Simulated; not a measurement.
# CrF2 (P-3m1): settings compared, part 2 of 2

The steps go on from the part before.

## 4. Band structure, PBEsol, collinear spin, ferromagnetic start

Contents of input.yaml:

```yaml
crystal:
  lattice:
    - [3.03648264, 0.0, 0.0]
    - [-1.51824132, 2.62967111, 0.0]
    - [0.0, 0.0, 4.89847671]
  atoms:
    - { symbol: Cr, position: [0.0, 0.0, 0.0], spin: 3.0 }
    - { symbol: F, position: [0.3333333333, 0.6666666667, 0.252] }
    - { symbol: F, position: [0.6666666667, 0.3333333333, 0.748] }
hamiltonian:
  xc: pbesol
  pseudopotentials: { kind: paw }
magnetization:
  spin_polarized: true
kpoints:
  mp_grid: { grid: [7, 7, 5] }
  band_path:
    path:
      - [[0.0, 0.0, 0.0], [0.5, 0.0, 0.0], [0.3333333333, 0.3333333333, 0.0], [0.0, 0.0, 0.0], [0.0, 0.0, 0.5], [0.5, 0.0, 0.5], [0.3333333333, 0.3333333333, 0.5], [0.0, 0.0, 0.5]]
      - [[0.5, 0.0, 0.5], [0.5, 0.0, 0.0]]
      - [[0.3333333333, 0.3333333333, 0.0], [0.3333333333, 0.3333333333, 0.5]]
    npoints: 14
scf:
  occupations: { method: fermi_dirac, width: 0.05 }
  n_extra_bands: 7
output:
  forces: true
  stress: true
  eigenvalues: true
  fatbands: false
  write_density: true
  write_potential: true
  elf: true
  volumetric_format: npy
```

Potentials or basis: built-in PAW.

Run with:

```console
dft run input.yaml --threads 2 --pin off --max-ram 5632MiB --backend cpu --events-out ev --progress --plain --runs-dir out
```

Output:

```text
Warning: RAYON_NUM_THREADS=2 ignored (pool sized by the plan → 2); use --threads N
scf.n_extra_bands = 7 over 14 filled bands (N_el = 28.0): the run solves 21 bands
Engine: dft, aarch64-unknown-linux-gnu
Pseudopotentials: kind: paw
Pseudopotential: Cr, paw, valence charge 14, recommended cutoff 420 eV (normal), Cr.paw
Pseudopotential: F, paw, valence charge 7, recommended cutoff 420 eV (normal), F.paw
Functional definition: PBEsol
  exchange = pbesol_x
  correlation = pbesol_c
Crystal: 3 atoms, lattice volume = 39.114 Å³
Basis set: ecut = 420 eV, 761 PW (Γ), exchange–correlation on 48×48×72 points (8 copies of the dense FFT grid, shifted against one another)
Bands: 21, of which v1, the nominal top of the filled ones, is band 14 counted from 1 (13 counted from 0)
Symmetry: 12 space group operations
Space group: P-3m1 (ITA 164), of the structure as read, at distance tolerance 3.4e-5 Å
Magnetic group: BNS 164.85 (UNI 1315), of the structure as read, at distance tolerance 3.4e-5 Å
k-points: 32 of 245
Non-local potential: Cr, projectors of the file, l = 0: 3, l = 1: 2, l = 2: 3, l = 3: 1
Non-local potential: F, projectors of the file, l = 0: 2, l = 1: 2, l = 2: 1
PAW form: soft (Blöchl's): semilocal exchange-correlation on the pseudo side does not see the compensation charge
PAW frozen core: Cr, regenerated for the run's functional, and the local potential with it (the file was generated under x = pbe(κ = 0.804, μ = 0.2195149727645171), c = pbe(β = 0.06672455060314922))
PAW frozen core: F, regenerated for the run's functional, and the local potential with it (the file was generated under x = pbe(κ = 0.804, μ = 0.2195149727645171), c = pbe(β = 0.06672455060314922))
PAW one-centre angular grid: Cr, 590 points (default); XC on 64 Gauss nodes
PAW one-centre angular grid: F, 110 points (default); XC on 64 Gauss nodes
Initial density: superposition of atomic densities (chi_scale 0.1, normalization cell, long waves kept (reshape's long-wave potential 0.43 eV rms))
Starting moments: Σ|m| = 3 μB on 1 of 3 sites
Initial wavefunctions: pseudopotential atomic-orbital guess
Functional: x = pbesol(κ = 0.804, μ = 0.12345679012345678), c = pbesol(β = 0.046)
SCF iter   1: F=—  HF=-4955.640135 eV  |F-HF|=—  |Δ(HF+E_count)|=         —  Δρ=2.04e-1 (↑2.04e-1 ↓1.13e-1)  dr2=3.40e1  dr2_m=2.56e0  M=3.995 μB ∫|m|=3.996 μB  β_m=0.30  ethr=3.10e-3  ⟨swp⟩=5.7  Hψ=5661  notcnv=0
Mixer restart at iter 1: flushing history
preconditioner: auto → Kerker (q_TF=auto, 2.580 Å⁻¹)  [metal: Δε(μ)=0.003 eV  Ē_g=13.187 eV  σ=0.050 eV  W_gap=0.01  n_scr=10 (ndim 8)  ℏωp=26.6 eV  f_vac=0.115  D(μ)=4.28/eV (n_scr^D=54)]
spin=Collinear: Kerker preconditioning applied to the charge; magnetization (m = ρ↑ − ρ↓) channel mixes plain (no charge-response kernel on spin).
SCF iter   2: F=—  HF=-4950.672006 eV  |F-HF|=—  |Δ(HF+E_count)|=    4.97e0  Δρ=7.83e-2 (↑7.83e-2 ↓3.48e-2)  dr2=3.84e0  dr2_m=8.71e-1  M=4.000 μB ∫|m|=4.003 μB  β_m=0.36  ethr=3.10e-3  ⟨swp⟩=3.1  Hψ=3444  notcnv=0  defer=49
SCF iter   3: F=—  HF=-4949.972428 eV  |F-HF|=—  |Δ(HF+E_count)|=   7.00e-1  Δρ=3.36e-2 (↑3.36e-2 ↓2.12e-2)  dr2=1.03e0  dr2_m=1.85e-1  M=4.000 μB ∫|m|=4.002 μB  β_m=0.60  ethr=3.10e-3  ⟨swp⟩=2.2  Hψ=2358  notcnv=0  defer=91
SCF iter   4: F=—  HF=-4949.865143 eV  |F-HF|=—  |Δ(HF+E_count)|=   1.07e-1  Δρ=1.12e-2 (↑1.12e-2 ↓7.08e-3)  dr2=2.06e-1  dr2_m=3.84e-3  M=4.000 μB ∫|m|=4.002 μB  β_m=0.80  ethr=3.10e-3  ⟨swp⟩=2.4  Hψ=2418  notcnv=0  defer=91
SCF iter   5: F=—  HF=-4949.863414 eV  |F-HF|=—  |Δ(HF+E_count)|=   1.73e-3  Δρ=5.95e-3 (↑5.95e-3 ↓3.60e-3)  dr2=5.61e-2  dr2_m=2.05e-3  M=4.000 μB ∫|m|=4.002 μB  β_m=0.75  ethr=7.36e-4  ⟨swp⟩=2.3  Hψ=2469  notcnv=0  defer=91
SCF iter   6: F=—  HF=-4949.846507 eV  |F-HF|=—  |Δ(HF+E_count)|=   1.69e-2  Δρ=3.25e-3 (↑3.25e-3 ↓2.92e-3)  dr2=1.89e-2  dr2_m=8.38e-5  M=4.000 μB ∫|m|=4.002 μB  β_m=0.88  ethr=2.00e-4  ⟨swp⟩=2.2  Hψ=2415  notcnv=0  defer=94
SCF iter   7: F=—  HF=-4949.851780 eV  |F-HF|=—  |Δ(HF+E_count)|=   5.27e-3  Δρ=1.73e-3 (↑1.70e-3 ↓1.73e-3)  dr2=6.85e-3  dr2_m=1.31e-5  M=4.000 μB ∫|m|=4.002 μB  β_m=0.94  ethr=6.77e-5  ⟨swp⟩=2.3  Hψ=1899  notcnv=0  defer=94
SCF iter   8: F=—  HF=-4949.852156 eV  |F-HF|=—  |Δ(HF+E_count)|=   3.76e-4  Δρ=5.54e-4 (↑2.29e-4 ↓5.54e-4)  dr2=3.29e-4  dr2_m=1.74e-5  M=4.000 μB ∫|m|=4.002 μB  β_m=0.97  ethr=2.44e-5  ⟨swp⟩=2.3  Hψ=2101  notcnv=0  defer=94
SCF iter   9: F=—  HF=-4949.852196 eV  |F-HF|=—  |Δ(HF+E_count)|=   3.95e-5  Δρ=7.36e-5 (↑5.70e-5 ↓7.36e-5)  dr2=7.92e-6  dr2_m=1.82e-7  M=4.000 μB ∫|m|=4.002 μB  β_m=0.98  ethr=1.18e-6  ⟨swp⟩=2.2  Hψ=1865  notcnv=0  defer=94
SCF iter  10: F=—  HF=-4949.852194 eV  |F-HF|=—  |Δ(HF+E_count)|=   1.96e-6  Δρ=1.95e-5 (↑1.95e-5 ↓1.45e-5)  dr2=3.90e-7  dr2_m=1.43e-8  M=4.000 μB ∫|m|=4.002 μB  β_m=0.99  ethr=2.83e-8  ⟨swp⟩=2.1  Hψ=1845  notcnv=0  defer=94
SCF iter  11: F=-4949.852195 eV  HF=-4949.852195 eV  |F-HF|=3.21e-8  |Δ(HF+E_count)|=   6.28e-7  Δρ=4.25e-6 (↑4.25e-6 ↓4.02e-6)  dr2=2.20e-8  dr2_m=1.96e-10  M=4.000 μB ∫|m|=4.002 μB  ethr=3.57e-10  ⟨swp⟩=9.0  Hψ=9223  notcnv=0
SCF 1 converged in 11 iterations: F = -4949.852195 eV  dr2 = 2.20e-8
NSCF: frozen V_eff on 129 k-points
SCF converged after 11 iterations
Magnetization: 4.0000 μB (16.0000 up, 12.0000 down)
Absolute magnetization: 4.0018 μB (∫|ρ↑−ρ↓|, with the PAW one-centre terms)
Spin contamination: 0.0139 ħ² per cell (⟨S²⟩ above its minimum at these occupations)
Per-site moments (μB) at R_I (Å): [(3.2291731667199115, 0.8844438781987182), (0.058532547619043605, 0.8844438781987182), (0.058532547619043626, 0.8844438781987182)]
Free energy (F): -4949.852195 eV
Harris-Foulkes:  -4949.852195 eV  (|F-HF|=3.21e-8)
Internal energy: -4949.810323 eV  (E = F + TS)
E sigma→0 (E₀):  -4949.831259 eV
Entropy (-TS):   -0.041871 eV (-13.957 meV/atom)
Fermi energy:    7.653560 eV
--- Per-component energies (eV) ---
  E_band       = -367.515353
  E_kinetic    = 750.972012
  E_local      = -3215.264107  (includes V_loc(G=0)·N_el)
  E_nonlocal   = 235.644434
  E_hartree    = 1306.419388
  E_xc         = -291.910138
  E_vxc        = -375.079887  (∫ρ·V_xc dr)
  E_paw        = -1559.198495  (= ΣΔE_a)
  E_vpaw       = -376.633895  (= ΣTr[D̂ρ^β])
  E_aug_tail   = 0.004416  (compensation charges beyond the density's cutoff)
  E_ewald      = -2176.722719
  E_core_change = 0.244885  (= ΣΔE_core)
  E_smearing   = -0.041871  (= −TS)
  E_closure    = -0.000000  (closes the sum)
  Σ components = -4949.852195   (vs F -4949.852195, Δ=0.00e0)
--- Forces (eV/Å), atoms counted from 1 ---
  atom   1  Cr    -0.00000000     0.00000000     0.00000000
  atom   2  F      0.00000000    -0.00000000    -1.30666287
  atom   3  F      0.00000000     0.00000000     1.30666287
  max |Σ_I F_I| component: 2.22e-16 eV/Å
--- Stress (GPa, compression-positive) ---
        1.232813      -0.000000      -0.000000
        0.000000       1.232813       0.000000
       -0.000000       0.000000     -12.120638
  P = ⅓ Tr σ = -3.2183 GPa (-32.183 kbar)
--- Band table (eV; the first three rows and the last of 64) ---
  k-point 0 ↑: bands = ["-65.4397", "-36.9460", "-36.8962", "-36.8962", "-17.5318", "-17.0103", "-0.6669", "0.9220", "0.9220", "2.0559", "2.0559", "2.1684", "5.8800", "5.8800", "6.0046", "7.5607", "7.5607", "8.2972", "13.6638", "17.1762", "23.8722"]
  k-point 1 ↑: bands = ["-65.4397", "-36.9461", "-36.8962", "-36.8962", "-17.4951", "-17.0504", "-0.5175", "0.9390", "0.9390", "1.8811", "2.0318", "2.0318", "5.8776", "5.8776", "6.0280", "7.5743", "7.5743", "8.6624", "13.0949", "17.8369", "23.9384"]
  k-point 2 ↑: bands = ["-65.4397", "-36.9462", "-36.8962", "-36.8962", "-17.4149", "-17.1362", "-0.1891", "0.9678", "0.9678", "1.3559", "1.9907", "1.9907", "5.8737", "5.8737", "6.0540", "7.5962", "7.5962", "9.4003", "12.1511", "19.1191", "22.4914"]
  k-point 31 ↓: bands = ["-61.6264", "-33.2727", "-33.2285", "-33.1984", "-16.9185", "-16.8877", "0.3440", "0.4666", "0.9643", "1.2268", "1.5469", "1.6060", "9.3148", "9.6331", "10.2677", "10.5269", "10.5918", "15.6822", "17.3303", "18.1928", "18.2831"]
```

Wall time 3.7 s (2 threads of Arm Neoverse V2, shared host); peak memory 0.34 GiB.

What came out:

```yaml
Free_energy: -4949.8522 eV
Pressure: -3.2 GPa
Largest_force: 1.307 eV/Å
Band_gap_on_the_k_mesh: none (metal or under the smearing width)
Net_moment: 4.00 μB per cell
Absolute_moment: 4.00 μB per cell
Site_moments: Cr +3.23; F +0.06 μB
```

Forces in eV/Å, atoms in the order of the input:
```
Cr   0.000  0.000  0.000
F    0.000  0.000 -1.307
F    0.000  0.000  1.307
```

Levels at the corners of the path, in eV from the Fermi level:
Spin up:
```
point  band 12  band 13  band 14  band 15  band 16  band 17  band 18  band 19  band 20  band 21
    Γ    -5.49    -1.77    -1.77    -1.65    -0.09    -0.09     0.64     6.01     9.52    16.22
    M    -6.22    -2.37    -0.96    -0.95    -0.01     0.20     5.21     7.25    11.09    11.70
    K    -6.39    -1.41    -1.41    -1.35     0.02     0.02     7.68     7.68     8.16    11.65
    Γ    -5.49    -1.77    -1.77    -1.65    -0.09    -0.09     0.64     6.01     9.52    16.22
    A    -5.67    -1.78    -1.78    -1.60    -0.05    -0.05     1.91     4.30    11.80    14.41
    L    -6.01    -2.37    -0.96    -0.95    -0.04     0.17     5.38     7.33     8.97    10.72
    H    -6.45    -1.43    -1.43    -1.32     0.13     0.13     7.86     7.86     8.42     9.35
    A    -5.67    -1.78    -1.78    -1.60    -0.05    -0.05     1.91     4.30    11.80    14.41
    L    -6.01    -2.37    -0.96    -0.95    -0.04     0.17     5.38     7.33     8.97    10.72
    M    -6.22    -2.37    -0.96    -0.95    -0.01     0.20     5.21     7.25    11.09    11.70
    K    -6.39    -1.41    -1.41    -1.35     0.02     0.02     7.68     7.68     8.16    11.65
    H    -6.45    -1.43    -1.43    -1.32     0.13     0.13     7.86     7.86     8.42     9.35
```
Spin down:
```
point  band 10  band 11  band 12  band 13  band 14  band 15
    Γ    -5.49    -5.49    -5.34     1.29     1.82     1.82
    M    -6.29    -6.22    -6.07     0.75     2.71     2.78
    K    -6.30    -6.30    -6.21     1.92     1.92     2.32
    Γ    -5.49    -5.49    -5.34     1.29     1.82     1.82
    A    -6.23    -5.56    -5.56     1.61     1.80     1.80
    L    -6.25    -5.91    -5.82     0.80     2.71     2.77
    H    -6.51    -6.08    -6.08     1.93     1.93     2.41
    A    -6.23    -5.56    -5.56     1.61     1.80     1.80
    L    -6.25    -5.91    -5.82     0.80     2.71     2.77
    M    -6.29    -6.22    -6.07     0.75     2.71     2.78
    K    -6.30    -6.30    -6.21     1.92     1.92     2.32
    H    -6.51    -6.08    -6.08     1.93     1.93     2.41
```

Caveat: the pressure holds a Pulay correction of +0.7 GPa for the finite cutoff; a cell with one magnetic atom can't hold antiferromagnetic order, which such compounds often take; semilocal functionals often make such compounds metallic where correlation or magnetic order opens a gap, which also shifts bond lengths; the PAW data sets come from PBE, with cores solved anew for the run's functional, which leaves a small shift of forces and pressure; forces of over 1 eV/Å show positions far from the minimum, so gaps and moduli don't describe the material at rest. With open d or f shells a metallic result of PBEsol can be an artefact of self-interaction; +U or a hybrid may open a gap.

## 5. Band structure, RPBE, collinear spin, ferromagnetic start

input.yaml, as its differences from that of step 4:

```diff
@@ -10,3 +10,3 @@
 hamiltonian:
-  xc: pbesol
+  xc: rpbe
   pseudopotentials: { kind: paw }
@@ -30,5 +30 @@
   fatbands: false
-  write_density: true
-  write_potential: true
-  elf: true
-  volumetric_format: npy
```

Potentials or basis: built-in PAW.

Run with:

```console
dft run input.yaml --threads 2 --pin off --max-ram 5632MiB --backend cpu --events-out ev --progress --plain --runs-dir out
```

Output:

```text
Warning: RAYON_NUM_THREADS=2 ignored (pool sized by the plan → 2); use --threads N
scf.n_extra_bands = 7 over 14 filled bands (N_el = 28.0): the run solves 21 bands
[... 4 set-up lines as earlier in the session ...]
Functional definition: RPBE
  parameter kappa = 0.804
  parameter beta = 0.06672455060314922
  exchange = rpbe_x(kappa = kappa, mu = beta*pi^2/3)
  correlation = pbe_c(beta = beta)
Crystal: 3 atoms, lattice volume = 39.114 Å³
Basis set: ecut = 420 eV, 761 PW (Γ), exchange–correlation on 48×48×72 points (8 copies of the dense FFT grid, shifted against one another)
Bands: 21, of which v1, the nominal top of the filled ones, is band 14 counted from 1 (13 counted from 0)
[... 2 set-up lines as earlier in the session ...]
Magnetic group: BNS 164.85 (UNI 1315), of the structure as read, at distance tolerance 3.4e-5 Å
k-points: 32 of 245
[... 8 set-up lines as earlier in the session ...]
Starting moments: Σ|m| = 3 μB on 1 of 3 sites
[... 1 set-up line as earlier in the session ...]
Functional: x = rpbe, c = pbe(β = 0.06672455060314922)
SCF iter   1: F=—  HF=-5008.783318 eV  |F-HF|=—  |Δ(HF+E_count)|=         —  Δρ=2.04e-1 (↑2.04e-1 ↓1.00e-1)  dr2=3.08e1  dr2_m=2.76e0  M=4.000 μB ∫|m|=4.013 μB  β_m=0.30  ethr=3.10e-3  ⟨swp⟩=5.7  Hψ=5658  notcnv=0
Mixer restart at iter 1: flushing history
[... 11 lines left out ...]
SCF iter  11: F=-5003.408246 eV  HF=-5003.408246 eV  |F-HF|=8.03e-10  |Δ(HF+E_count)|=   1.17e-6  Δρ=7.99e-6 (↑7.99e-6 ↓5.93e-6)  dr2=8.18e-8  dr2_m=1.29e-9  M=4.000 μB ∫|m|=4.004 μB  ethr=3.57e-10  ⟨swp⟩=5.8  Hψ=6567  notcnv=0
SCF 1 converged in 11 iterations: F = -5003.408246 eV  dr2 = 8.18e-8
NSCF: frozen V_eff on 129 k-points
SCF converged after 11 iterations
Magnetization: 4.0000 μB (16.0000 up, 12.0000 down)
Absolute magnetization: 4.0042 μB (∫|ρ↑−ρ↓|, with the PAW one-centre terms)
Spin contamination: 0.0145 ħ² per cell (⟨S²⟩ above its minimum at these occupations)
Per-site moments (μB) at R_I (Å): [(3.255109765847958, 0.8844438781987182), (0.05370768912435973, 0.8844438781987182), (0.05370768912436, 0.8844438781987182)]
Free energy (F): -5003.408246 eV
Harris-Foulkes:  -5003.408246 eV  (|F-HF|=8.03e-10)
Internal energy: -5003.365423 eV  (E = F + TS)
E sigma→0 (E₀):  -5003.386835 eV
Entropy (-TS):   -0.042823 eV (-14.274 meV/atom)
Fermi energy:    7.955944 eV
--- Per-component energies (eV) ---
  E_band       = -362.332303
  E_kinetic    = 754.529469
  E_local      = -3219.117410  (includes V_loc(G=0)·N_el)
  E_nonlocal   = 231.027641
  E_hartree    = 1313.803593
  E_xc         = -297.811299
  E_vxc        = -379.140774  (∫ρ·V_xc dr)
  E_paw        = -1608.982844  (= ΣΔE_a)
  E_vpaw       = -377.250027  (= ΣTr[D̂ρ^β])
  E_aug_tail   = 0.004539  (compensation charges beyond the density's cutoff)
  E_ewald      = -2176.722719
  E_core_change = -0.096395  (= ΣΔE_core)
  E_smearing   = -0.042823  (= −TS)
  E_closure    = 0.000000  (closes the sum)
  Σ components = -5003.408246   (vs F -5003.408246, Δ=0.00e0)
--- Forces (eV/Å), atoms counted from 1 ---
  atom   1  Cr     0.00000000     0.00000000     0.00000000
  atom   2  F     -0.00000000    -0.00000000    -0.86865269
  atom   3  F     -0.00000000     0.00000000     0.86865269
  max |Σ_I F_I| component: 4.63e-18 eV/Å
--- Stress (GPa, compression-positive) ---
       10.401100      -0.000000      -0.000000
        0.000000      10.401100       0.000000
       -0.000000       0.000000      -4.768633
  P = ⅓ Tr σ = 5.3445 GPa (53.445 kbar)
--- Band table (eV; the first three rows and the last of 64) ---
  k-point 0 ↑: bands = ["-65.5826", "-36.9117", "-36.8720", "-36.8720", "-17.4507", "-16.9552", "-0.3103", "1.2463", "1.2463", "2.3598", "2.3598", "2.4673", "6.0740", "6.0740", "6.2058", "7.8639", "7.8639", "8.8497", "14.3359", "17.8559", "24.4849"]
  k-point 1 ↑: bands = ["-65.5826", "-36.9118", "-36.8720", "-36.8720", "-17.4157", "-16.9934", "-0.1651", "1.2632", "1.2632", "2.1922", "2.3360", "2.3360", "6.0719", "6.0719", "6.2293", "7.8768", "7.8768", "9.1998", "13.7686", "18.5193", "24.5461"]
  k-point 2 ↑: bands = ["-65.5826", "-36.9119", "-36.8720", "-36.8720", "-17.3393", "-17.0748", "0.1520", "1.2918", "1.2918", "1.6879", "2.2954", "2.2954", "6.0684", "6.0684", "6.2567", "7.8977", "7.8977", "9.8973", "12.8471", "19.8000", "23.1614"]
  k-point 31 ↓: bands = ["-61.6922", "-33.1474", "-33.1050", "-33.0677", "-16.8884", "-16.8588", "0.6858", "0.8056", "1.2812", "1.5325", "1.8381", "1.8948", "9.7737", "10.0803", "10.6867", "10.8754", "10.9396", "16.3173", "18.0765", "18.8844", "18.9225"]
```

It took 3.6 s on 2 threads of Arm Neoverse V2, shared host; peak memory 0.34 GiB.

Results:

- Free energy: -5003.4082 eV
- Pressure: 5.3 GPa
- Largest force: 0.869 eV/Å
- Band gap on the k mesh: none (metal or under the smearing width)
- Net moment: 4.00 μB per cell
- Absolute moment: 4.00 μB per cell
- Site moments: Cr +3.26; F +0.05 μB

Forces in eV/Å, atoms in the order of the input:
```
Cr   0.000  0.000  0.000
F    0.000  0.000 -0.869
F    0.000  0.000  0.869
```

Stress tensor (GPa, compression positive):
```
10.40  0.00  0.00
 0.00 10.40  0.00
 0.00  0.00 -4.77
```

Levels at the corners of the path, in eV from the Fermi level:
Spin up:
```csv
point,band 14,band 15,band 16,band 17,band 18,band 19
Γ,-1.88,-1.75,-0.09,-0.09,0.89,6.38
M,-1.10,-1.08,-0.01,0.20,5.44,7.45
K,-1.52,-1.47,0.02,0.02,7.88,7.88
Γ,-1.88,-1.75,-0.09,-0.09,0.89,6.38
A,-1.89,-1.70,-0.05,-0.05,2.09,4.71
L,-1.10,-1.08,-0.04,0.16,5.61,7.50
H,-1.54,-1.44,0.12,0.12,8.04,8.04
A,-1.89,-1.70,-0.05,-0.05,2.09,4.71
L,-1.10,-1.08,-0.04,0.16,5.61,7.50
M,-1.10,-1.08,-0.01,0.20,5.44,7.45
K,-1.52,-1.47,0.02,0.02,7.88,7.88
H,-1.54,-1.44,0.12,0.12,8.04,8.04
```
Spin down:
```tsv
point	band 10	band 11	band 12	band 13	band 14	band 15
Γ	-5.52	-5.52	-5.37	1.52	1.95	1.95
M	-6.29	-6.22	-6.08	0.94	2.79	2.86
K	-6.30	-6.30	-6.21	2.07	2.07	2.46
Γ	-5.52	-5.52	-5.37	1.52	1.95	1.95
A	-6.24	-5.59	-5.59	1.75	1.94	1.94
L	-6.26	-5.93	-5.84	0.98	2.76	2.88
H	-6.50	-6.09	-6.09	2.08	2.08	2.54
A	-6.24	-5.59	-5.59	1.75	1.94	1.94
L	-6.26	-5.93	-5.84	0.98	2.76	2.88
M	-6.29	-6.22	-6.08	0.94	2.79	2.86
K	-6.30	-6.30	-6.21	2.07	2.07	2.46
H	-6.50	-6.09	-6.09	2.08	2.08	2.54
```

Caveat: the pressure holds a Pulay correction of +0.6 GPa for the finite cutoff; a cell with one magnetic atom can't hold antiferromagnetic order, which such compounds often take; semilocal functionals often make such compounds metallic where correlation or magnetic order opens a gap, which also shifts bond lengths; the PAW data sets come from PBE, with cores solved anew for the run's functional, which leaves a small shift of forces and pressure.

## 6. The runs side by side

| level | gap on the mesh (eV) | pressure (GPa) | moment (μB) | largest force (eV/Å) |
| --- | --- | --- | --- | --- |
| LDA | none | -8.2 | 4.00 | 1.58 |
| PBE | none | 1.2 | 4.00 | 1.06 |
| PBEsol | none | -3.2 | 4.00 | 1.31 |
| RPBE | none | 5.3 | 4.00 | 0.87 |

Alike in all rows: task band structure; potentials or basis built-in PAW; spin collinear, ferromagnetic start; cell as given; k mesh 7 × 7 × 5; cutoff (eV) 420; smearing fermi-dirac 0.05 eV.

Every run on the cell as given and a fine mesh finds a metal. The pressure there spans -8.2 GPa (LDA) to 5.3 GPa (RPBE); a positive pressure means that this level wants a larger cell, a negative one a smaller.

Caveats: a cell with one magnetic atom can't hold antiferromagnetic order, which such compounds often take; semilocal functionals often make such compounds metallic where correlation or magnetic order opens a gap, which also shifts bond lengths; the PAW data sets come from PBE, with cores solved anew for the run's functional, which leaves a small shift of forces and pressure (some runs); forces of over 1 eV/Å show positions far from the minimum, so gaps and moduli don't describe the material at rest (some runs).

Absolute energies hang on the potentials; compare differences alone.
